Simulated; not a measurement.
Cu Kα1 powder pattern (kinematic, no thermal factors).
2θ (°) (relative intensity): 13.41 (88), 18.77 (1), 23.14 (100), 26.66 (44), 27.02 (5), 29.96 (12), 33.10 (60), 38.06 (37), 38.32 (1), 40.53 (23), 41.02 (7), 45.02 (34), 45.47 (11), 47.29 (5), 49.60 (17), 51.31 (35), 54.92 (13), 55.70 (3), 56.81 (9), 57.19 (11), 59.31 (2), 60.38 (7), 60.75 (10), 62.07 (9), 62.25 (2), 62.79 (8), 63.82 (3), 65.64 (8), 69.46 (7), 70.78 (6), 72.68 (2), 73.64 (8), 73.97 (3), 74.64 (4), 77.12 (10), 77.78 (2), 78.47 (10), 81.40 (4), 82.05 (5), 82.98 (3), 83.95 (2), 86.04 (6), 86.36 (4), 87.01 (5), 87.53 (2), 88.17 (6)

The pattern is computed from a structure relaxed with DFT PBE, scalar-relativistic, plane waves, PAW. No spin polarisation. Its elements are Pt, S, Te.

Give the structure.

TePtS3.
Space group P4mm (No. 99). a = 4.725 Å, b = 4.725 Å, c = 6.596 Å, α = 90.00°, β = 90.00°, γ = 90.00°
| atom | site | symmetry | x | y | z |
| --- | --- | --- | --- | --- | --- |
| Te | 1b | 4mm | 0.5000 | 0.5000 | 0.6050 |
| Pt | 1a | 4mm | 0.0000 | 0.0000 | 0.3404 |
| S | 2c | 2mm. | 0.0000 | 0.5000 | 0.3993 |
| S | 1b | 4mm | 0.5000 | 0.5000 | 0.9461 |

A pattern alone doesn't exclude other cells with like lines; this is the one computed.

It was reached by relaxing an invented guess, and it needn't be the stable form of this composition. No dispersion correction is applied, so the spacing between layers, chains or molecules is poorly fixed.

Wall times with 5 atoms in the input, where recorded: PBE single point, 2.7 min; PBE cell relaxation, 5.7 min. They ran on one thread of Arm Neoverse V2. Launch command: `dft run input.yaml --threads 1 --pin off --max-ram 2560MiB --backend cpu --events-out ev --progress --plain --runs-dir out`. The times give a sense of scale, and aren't a controlled comparison. The hosts were shared, so the times are rough. The program was a development build.
